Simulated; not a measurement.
# Al₂Rh, all-electron reference calculation

System: artificial Al₂Rh in the CdI2 structure, strained and with atoms displaced.

Level of theory: PBE (plane waves with cell-specific all-electron datasets, no frozen core, scalar-relativistic, cores by Dirac's equation, point nuclei). Brillouin zone: 3×3×1 Γ-centred, Fermi–Dirac smearing of 0.15 eV; a denser mesh would shift the values. For a metal, stress, forces and moments on so few k-points can be far from the converged ones. The run is spin-unpolarised. The cell's electron count is odd, so a run with spin could end lower. Labels count atoms in the order given.

```
Rh Al
1.0
     3.54171    0.03421   -0.03220
    -1.74123    3.09725    0.06718
    -0.05258    0.09632    6.13243
Rh Al
1 2
Direct
  0.31890 0.72826 0.28347
  0.61528 0.38766 0.55959
  0.00857 0.09869 0.03297
```

What forces and pressure does this calculation give?


```
atom  Fx (eV/Å)  Fy (eV/Å)  Fz (eV/Å)
 Rh1     -0.115      0.226      0.342
 Al2      0.274     -0.161     -0.335
 Al3     -0.159     -0.065     -0.007
```

Stress tensor (GPa, compression positive):
```
-15.78  -0.92   1.41
 -0.92 -13.94   0.53
  1.41   0.53  -0.89
```

* Pressure: -10.20 GPa
* Largest force: 0.462 eV/Å
